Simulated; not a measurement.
## Settings compared: HgSbF$_{6}$

Input:

```yaml
crystal:
  lattice:
    - [0.03413126, 6.02283503, 0.0862183]
    - [6.11671455, 0.03413126, -0.01447844]
    - [3.08646814, 2.96270847, -4.67917146]
  atoms:
    - { symbol: Hg, position: [0.99631, 0.000824, 0.002351] }
    - { symbol: Sb, position: [0.497772, 0.492546, 0.00633] }
    - { symbol: F, position: [0.238251, 0.249737, 0.000435] }
    - { symbol: F, position: [0.247685, 0.751537, 0.999726] }
    - { symbol: F, position: [0.765209, 0.766286, 0.998604] }
    - { symbol: F, position: [0.759865, 0.249019, 0.993265] }
    - { symbol: F, position: [0.217566, 0.217783, 0.566618] }
    - { symbol: F, position: [0.794396, 0.78453, 0.431615] }
kpoints:
  mp_grid: { grid: [4, 4, 4], shift: [0.5, 0.5, 0.5] }
magnetization:
  spin_polarized: false
scf:
  occupations: { method: fermi_dirac, width: 0.0681 }
hamiltonian:
  pseudopotentials: { kind: paw }
  xc: r2scan
basis:
  ecutwfc: 500
output:
  forces: true
  stress: true
  eigenvalues: true
  write_density: true
  write_potential: true
  elf: true
  volumetric_format: npy
```

Launch command:

```bash
dft run input.yaml --threads 1 --pin off --max-ram 2560MiB --backend cpu --events-out ev --progress --plain --runs-dir out
```

Origin of the cell: a known structure type with other elements, at an estimated volume, so it need not be a known compound.

Output of this run (shortened):

```
Pseudopotentials: kind: paw
Pseudopotential: Hg, paw, valence charge 20, recommended cutoff 500 eV (meta_gga), Hg.paw
Pseudopotential: Sb, paw, valence charge 15, recommended cutoff 500 eV (meta_gga), Sb.paw
Pseudopotential: F, paw, valence charge 7, recommended cutoff 500 eV (meta_gga), F.paw
Functional definition: r2SCAN
  exchange = r2scan_x(k0 = k0, k1 = k1, a1 = a1)
  correlation = r2scan_c
Crystal: 8 atoms, lattice volume = 173.661 Å³
Basis set: ecut = 500 eV, 4429 PW (Γ), exchange–correlation on 180×180×192 points (64 copies of the dense FFT grid, shifted against one another)
Bands: 47, of which v1, the nominal top of the filled ones, is band 39 counted from 1 (38 counted from 0)
Symmetry: 1 space group operations
[… 11 lines left out …]
Initial density: superposition of atomic densities (neutral atoms: chi_scale 0, normalization atom), corrected by the library's trained network
Functional: x = r2scan, c = r2scan; τ floored in thin density (d = 2e-4 eV/Å³)
SCF iter   1: F=—  HF=-25180.849066 eV  Δρ=1.15e-2  dr2=2.25e-1  dr2_τ=2.33e-1  defer=30
SCF iter   2: F=—  HF=-25180.923960 eV  Δρ=5.03e-3  dr2=3.30e-2  dr2_τ=4.53e-3  defer=92
SCF iter   3: F=—  HF=-25180.920131 eV  Δρ=1.58e-3  dr2=3.37e-3  dr2_τ=2.43e-4  defer=92
SCF iter   4: F=—  HF=-25180.920022 eV  Δρ=4.18e-4  dr2=2.48e-4  dr2_τ=2.00e-5  defer=92
SCF iter   5: F=—  HF=-25180.920028 eV  Δρ=1.68e-4  dr2=4.09e-5  dr2_τ=3.74e-6  defer=92
SCF iter   6: F=—  HF=-25180.919948 eV  Δρ=8.52e-5  dr2=1.13e-5  dr2_τ=7.58e-7  defer=92
SCF iter   7: F=—  HF=-25180.919945 eV  Δρ=2.50e-5  dr2=1.08e-6  dr2_τ=6.59e-8  defer=92
SCF iter   8: F=-25180.919945 eV  HF=-25180.919945 eV  Δρ=7.45e-6  dr2=8.99e-8  dr2_τ=5.55e-9
WARN: The input density's exchange-correlation potential varies sharply where the density is thin. Do not read a vacuum level from v_tot or v_xc, or from such a field of the output density. O […]
SCF 1 converged in 8 iterations: F = -25180.919945 eV  dr2 = 8.99e-8
SCF converged after 8 iterations
Free energy (F): -25180.919945 eV
Harris-Foulkes:  -25180.919945 eV  (|F-HF|=4.61e-8)
Internal energy: -25180.894267 eV  (E = F + TS)
E sigma→0 (E₀):  -25180.907106 eV
Entropy (-TS):   -0.025678 eV (-3.210 meV/atom)
Fermi energy:    0.807581 eV
--- Per-component energies (eV) ---
  E_band       = -1319.020405
  E_kinetic    = 2043.879948
  E_local      = -11530.884022  (includes V_loc(G=0)·N_el)
  E_nonlocal   = 876.597998
  E_hartree    = 4832.841445
  E_xc         = -803.505534
  E_vxc        = -1079.305782  (∫ρ·V_xc dr)
  E_paw        = -15786.408425  (= ΣΔE_a)
  E_vpaw       = -1373.002328  (= ΣTr[D̂ρ^β])
  E_aug_tail   = 0.006427  (compensation charges beyond the density's cutoff)
  E_vtau       = 77.987319  (kinetic-family band-sum trace: ∫τ·v_τ [+ j·A + Jᵃ·Aᵃ] dr)
  E_ewald      = -4813.590863
  E_core_change = 0.168760  (= ΣΔE_core)
  E_smearing   = -0.025678  (= −TS)
  Σ components = -25180.919945   (vs F -25180.919945, Δ=0.00e0)
--- Forces (eV/Å), atoms counted from 1 ---
  atom   1  Hg    -0.017079     1.198655     0.361047
[… 2 lines left out …]
  atom   4  F     -1.787681     1.768382     0.029618
  atom   5  F     -2.586365    -2.487125    -0.055623
  atom   6  F      2.201947    -2.217728    -0.073894
  atom   7  F     -0.026968     0.047892     2.455466
  atom   8  F      0.005115    -0.063180    -2.657901
  max |Σ_I F_I| component: 4.36e-4 eV/Å
--- Stress (GPa, compression-positive) ---
        1.127562      -0.576762       0.081697
       -0.576762       0.874013      -0.414486
        0.081697      -0.414486      -3.766876
  P = ⅓ Tr σ = -0.5884 GPa (-5.884 kbar)
```

The same input was run again with these changes:

1. `scf.lower_state_search` default → light
2. `basis.ecutwfc` 500 → "51.4 Ry"
3. `scf.algorithm` default → direct_min
4. `scf.mixing.preconditioner` default → kerker_dos; `scf.convergence.dr2_threshold` default → 0.0001

| run | end | SCF iterations | P (GPa) | max force component (eV/Å) | moment (μB) | ΔE(σ→0) (meV/atom) |
| --- | --- | --- | --- | --- | --- | --- |
| base | converged | 8 | -0.59 | 2.658 | – | 0 |
| 1 | converged | 8 | -0.59 | 2.658 | – | 0.00 |
| 2 | converged | 8 | -0.60 | 2.656 | – | -5.39 |
| 3 | converged | 9 | -0.59 | 2.658 | – | 0.00 |
| 4 | converged | 7 | -0.59 | 2.658 | – | 0.00 |

Energies are compared only where functional, datasets, charge and starting cell are the same.

Caveats of the base run: no moments, though an odd count or open d shells may carry them; no spin-orbit coupling, though heavy elements are present; the exchange-correlation potential is rough where the density is thin; the k mesh is coarse if the cell is a metal.

Run 4: the SCF threshold is loose for forces.

The base run ran for 60 s on 1 thread of Arm Neoverse V2, on a shared host, peak memory 0.86 GiB, from the program's own first density.
